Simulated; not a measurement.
# CsCl-type YCu

Level of theory: DFT, r²SCAN, scalar-relativistic, no spin polarisation; plane waves to 500 eV with PAW datasets, Γ-centred 10×10×10 mesh, 0.05 eV Gaussian smearing; PAW files: the program's generated set soft_2.

```cif
data_structure
_symmetry_space_group_name_H-M 'Pm-3m'
_symmetry_Int_Tables_number 221
_cell_length_a 3.4663
_cell_length_b 3.4663
_cell_length_c 3.4663
_cell_angle_alpha 90.000
_cell_angle_beta 90.000
_cell_angle_gamma 90.000
_cell_volume 41.65
loop_
_atom_site_label
_atom_site_type_symbol
_atom_site_symmetry_multiplicity
_atom_site_Wyckoff_symbol
_atom_site_fract_x
_atom_site_fract_y
_atom_site_fract_z
_atom_site_occupancy
Y1 Y 1 a 0.00000 0.00000 0.00000 1
Cu1 Cu 1 b 0.50000 0.50000 0.50000 1
```

The structure was built from a prototype; whether the compound forms in it isn't claimed.

The cell above was scaled in volume, its shape and atoms being fixed by the lattice's symmetry. Energies are counted from the cell above.

The cell is relaxed to zero pressure at this level.

```csv
V (Å³/atom),ΔE (meV/atom),P from the stress (GPa)
19.990,8.43,3.34
20.407,2.04,1.59
20.823,0.00,0.00
21.240,1.91,-1.44
21.656,7.36,-2.73
22.281,21.45,-4.45
```

Question: Do the energies and the pressures agree? Compare −ΔE/ΔV between neighbouring points (1 meV/Å³ = 0.1602 GPa) with the mean of their pressures.

Answer: 
```json
{"interval (Å³/atom)": "19.99 to 20.41", "−ΔE/ΔV (GPa)": "2.5", "mean P (GPa)": "2.5"}
{"interval (Å³/atom)": "20.41 to 20.82", "−ΔE/ΔV (GPa)": "0.8", "mean P (GPa)": "0.8"}
{"interval (Å³/atom)": "20.82 to 21.24", "−ΔE/ΔV (GPa)": "-0.7", "mean P (GPa)": "-0.7"}
{"interval (Å³/atom)": "21.24 to 21.66", "−ΔE/ΔV (GPa)": "-2.1", "mean P (GPa)": "-2.1"}
{"interval (Å³/atom)": "21.66 to 22.28", "−ΔE/ΔV (GPa)": "-3.6", "mean P (GPa)": "-3.6"}
```
They differ by 0.02 GPa at most.

Question: What do the two routes give for V0, B0 and B0′?

Answer: A third-order Birch–Murnaghan fit of the energies: V0 = 20.82 Å³/atom, B0 = 76 GPa, B0′ = 4.2. A polynomial of P in ln V, with B = −dP/d ln V at P = 0: V0 = 20.82 Å³/atom, B0 = 75 GPa, B0′ = 4.1.

B0·V0 = 75.6 GPa × 20.82 Å³ = 9.83 eV/atom sets the scale: near the minimum ΔE ≈ ½ B0 V0 x², with x = V/V0 − 1, and a pressure of 0.8 GPa squeezes the volume by about 1 %. At the ends of the curve: x = −4.0 % predicts 7.9 meV/atom and the run gives 8.4; x = +7.0 % predicts 24.1 meV/atom and the run gives 21.4. Compression costs more and expansion less than the parabola says, since the crystal stiffens as it shrinks; B0′ measures that. The run is a metal.

Cost: 6 of the runs behind this (r2SCAN single point; inputs of 2 atoms) needed 3.8 to 16 s of wall time each (median 4.5 s), on 2 threads of Arm Neoverse V1. Launch command: `dft run input.yaml --threads 2 --pin off --max-ram 2662MiB --backend cpu --events-out ev --progress --plain --runs-dir out`. The hosts were shared with other jobs. The program was a development build.
